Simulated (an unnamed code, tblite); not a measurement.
# SrCaTe₂ with GFN1-xTB from a Python script

These are simulated results from tblite 0.8.0, not measurements. The cell was built from a prototype and was relaxed with r2SCAN in plane waves (unnamed code). It may be hypothetical. All runs are without spin polarisation.

The symmetry is R-3m (No. 166, trigonal); a = 4.626 Å, c = 22.677 Å in the conventional setting, 35.02 Å³ an atom. Ca has 6 Te at 3.22 Å; Sr has 6 Te at 3.33 Å; Te has 3 Ca at 3.22 Å and 3 Sr at 3.33 Å.

tblite solves periodic systems at the zone centre alone, so the script builds a cluster of 3×3×1 conventional cells (108 atoms), which folds in a coarse mesh of k points.

The script, run.py:

```python
import json
from ase import Atoms
from ase.build import make_supercell
from ase.units import Bohr, GPa, Hartree
from tblite.interface import Calculator

atoms = Atoms(['Ca', 'Sr', 'Te', 'Te'],
              cell=[[2.31296117, 1.33538875, 7.55897754], [-2.31296117, 1.33538875, 7.55897754], [0.0, -2.67077751, 7.55897754]],
              scaled_positions=[[1.0, 0.0, 0.0], [0.5, 0.5, 0.5], [0.254254129, 0.254254129, 0.254254129], [0.745745871, 0.745745871, 0.745745871]],
              pbc=True)
cluster = make_supercell(atoms, [[3, -3, 0], [0, 3, -3], [1, 1, 1]])
calc = Calculator('GFN1-xTB', cluster.numbers, cluster.positions / Bohr, lattice=cluster.cell[:] / Bohr, periodic=cluster.pbc)
calc.set('temperature', 0.02 / Hartree)
calc.set('max-iter', 150)
res = calc.singlepoint()
levels = res.get('orbital-energies') * Hartree
nv = round(res.get('orbital-occupations').sum() / 2)
cells = len(cluster) // len(atoms)
out = {'energy_per_cell': res.get('energy') * Hartree / cells, 'homo': levels[nv - 1], 'lumo': levels[nv],
       'stress': (-res.get('virial') * Hartree / cluster.get_volume() / GPa).tolist(), 'charges': res.get('charges')[:len(atoms)].tolist(), 'electrons': 2 * nv / cells}
json.dump(out, open('results.json', 'w'))
for key, value in out.items():
    print(key, value)
```

Command: `python run.py`.

What it printed:

```
------------------------------------------------------------
  cycle        total energy    energy error   density error
------------------------------------------------------------
      1     -201.4809015698  -2.0091810E+02   8.2466318E-01
      2      49679.99269573   4.9881474E+04   5.0203729E+00
      3      10060.25636883  -3.9619736E+04   2.2518959E+00
      4     -190.9014930157  -1.0251158E+04   5.3464248E-01
      5      27.82972697467   2.1873122E+02   4.5789593E-01
      6      400.9311942545   3.7310147E+02   5.8051474E-01
      7     -195.2531760881  -5.9618437E+02   2.6000832E-01
      8     -247.7190482114  -5.2465872E+01   1.4127238E-01
      9     -247.9227320103  -2.0368380E-01   1.0248253E-01
     10     -248.0461126982  -1.2338069E-01   4.3285867E-02
     11     -247.1913402204   8.5477248E-01   3.2354532E-02
     12     -248.4183410881  -1.2270009E+00   1.8041927E-02
     13     -248.8662955371  -4.4795445E-01   7.5255452E-03
     14     -248.8942540695  -2.7958532E-02   5.5528253E-03
     15     -248.8973098249  -3.0557554E-03   4.2297790E-03
     16     -248.8952943648   2.0154601E-03   1.7922567E-03
     17     -248.8963385157  -1.0441509E-03   9.8475643E-04
     18     -248.8973483105  -1.0097949E-03   4.4212415E-04
     19     -248.8973802909  -3.1980353E-05   2.1482374E-04
     20     -248.8973820896  -1.7986955E-06   7.4687675E-05
     21     -248.8973844159  -2.3263204E-06   3.6612346E-05
     22     -248.8973851618  -7.4590614E-07   1.2932794E-05
------------------------------------------------------------

energy_per_cell -250.8460306701265
homo 45.44852348552092
lumo 49.65610260481442
stress [[-12.4925146359331, -0.004219120656901086, -0.002292191975441719], [-0.004219120656901108, -12.497441824686959, -0.0038603744456025624], [-0.0022921919754417316, -0.0038603744456025308, -13.390012118979842]]
charges [0.6858599523333689, 0.7577617660808486, -0.730935145411485, -0.7221293889727782]
electrons 16.0
```

The cycle table is in hartree for the whole cluster, and the lines after it are in eV (the energy for one cell). The printed stress is in GPa and positive in compression, and the pressure is its mean diagonal.

GFN1-xTB gives a gap of 4.21 eV. On the same cell, plane-wave PBE (unnamed code, 6×6×6 k points and the special points) gives a gap of 1.64 eV and r2SCAN a gap of 2.05 eV; on shared hosts these took about 13 and 25 core-seconds on the 4-atom cell. Spin-orbit coupling, left out in all these runs, can cut or reorder the gap by tenths of an eV, up to about 1 eV with Pb or Bi. xTB was fitted to molecules, so gaps, charges and pressures of solids can be far off, and the gap also depends on the size of the cluster.

The same script was run on cells scaled at fixed shape and fractional coordinates:

```tsv
volume (Å³/atom)	energy (meV/atom)	pressure (GPa, positive in compression)	gap (eV)
30.82	-329.9	-12.13	5.46
32.92	-167.0	-12.63	4.98
35.02	0.0	-12.79	4.21
37.12	167.6	-12.75	3.58
39.22	334.1	-12.63	3.05
```

The minimum lies beyond the smallest of these volumes.

xTB was fitted mostly to molecules, and a small cluster samples few k points, so gaps, pressures and kinks along a curve can be far from a solid's.

Spin-orbit coupling is left out, which matters wherever the heavy atoms make up the band edges.
